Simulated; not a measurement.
Al3InAs4, ordered on the zincblende lattice (R3m) with 8 atoms a cell, relaxed with r2SCAN. It is trigonal, R3m (No. 160); a = 4.088 Å, c = 40.122 Å in the conventional setting, 24.20 Å³ an atom. Al has 4 As at 2.44–2.49 Å; Al has 4 As at 2.46–2.49 Å; Al has 4 As at 2.46–2.48 Å; In has 4 As at 2.57–2.64 Å; As has 4 Al at 2.46–2.49 Å; As has 3 Al at 2.48 Å and 1 In at 2.64 Å; As has 1 Al at 2.44 Å and 3 In at 2.57 Å.

```
Al In As
1.0
     2.04416    1.18020   13.37389
    -2.04416    1.18020   13.37389
     0.00000   -2.36040   13.37389
Al In As
3 1 4
Direct
  0.99755 0.99755 0.99755
  0.25000 0.25000 0.25000
  0.50227 0.50227 0.50227
  0.75054 0.75054 0.75054
  0.31135 0.31135 0.31135
  0.56365 0.56365 0.56365
  0.81626 0.81626 0.81626
  0.05838 0.05838 0.05838
```

4 runs of a plane-wave code on this cell differ in the functional (and in the settings that go with it). Levels are in eV from each run's valence top; v1 is the last filled band, c1 the first empty one.

Run A, mean stress +1.9 GPa (compression positive):
```
point     v2     v1    c1    c2
    Γ   0.00   0.00  0.97  1.42
    T  -0.03  -0.03  1.43  1.66
   H₂  -1.98  -1.92  2.18  2.39
```

Run B, mean stress +0.2 GPa (compression positive):
```
point     v2     v1    c1    c2
    Γ   0.00   0.00  1.80  2.16
    T  -0.03  -0.03  2.18  2.43
   H₂  -2.14  -2.07  2.88  3.07
```

Run C, mean stress 0.0 GPa (compression positive):
```
point     v2     v1    c1    c2
    Γ   0.00   0.00  1.53  1.88
    T  -0.03  -0.03  1.89  2.13
   H₂  -2.05  -1.99  2.53  2.76
```

Run D, mean stress +0.1 GPa (compression positive):
```
point     v2     v1    c1    c2
    Γ   0.00   0.00  2.44  2.84
    T  -0.03  -0.03  2.85  3.10
   H₂  -2.17  -2.09  3.55  3.74
```

**Question.** Match the runs to PBE, r2SCAN, HSE06, PBE0.

**Answer.** A is PBE, B is HSE06, C is r2SCAN, D is PBE0. In order of the gap: PBE 0.97, r2SCAN 1.41, HSE06 1.69, PBE0 2.36 eV.

Note: simulated data, non-magnetic, for a generated structure that need not be the stable one.

Spin-orbit coupling is left out, which matters wherever the heavy atoms make up the band edges.

The stress of a hybrid is loosely converged in these runs.

Wall times with 8 atoms in the input: PBE band structure, 30 s on 2 threads; r2SCAN single point, 56 s on 2 threads; PBE0 single point, 70 s on one NVIDIA H100 GPU, with 2 threads; r2SCAN relaxation, 93 s on 2 threads; HSE06 single point, 1.9 min on one NVIDIA H100 GPU, with 2 threads; PBE relaxation, 2.5 min on 2 threads. They ran on 2 threads of AMD EPYC 7R13 (Zen 3), plus one NVIDIA H100 GPU for 2 of the runs. Launch command of the longest: `dft run input.yaml --threads 2 --pin off --max-ram 20275MiB --backend cpu --events-out ev --progress --plain --runs-dir out`. Each time covers all that its run computed. The hosts were shared, and the program was a development build.
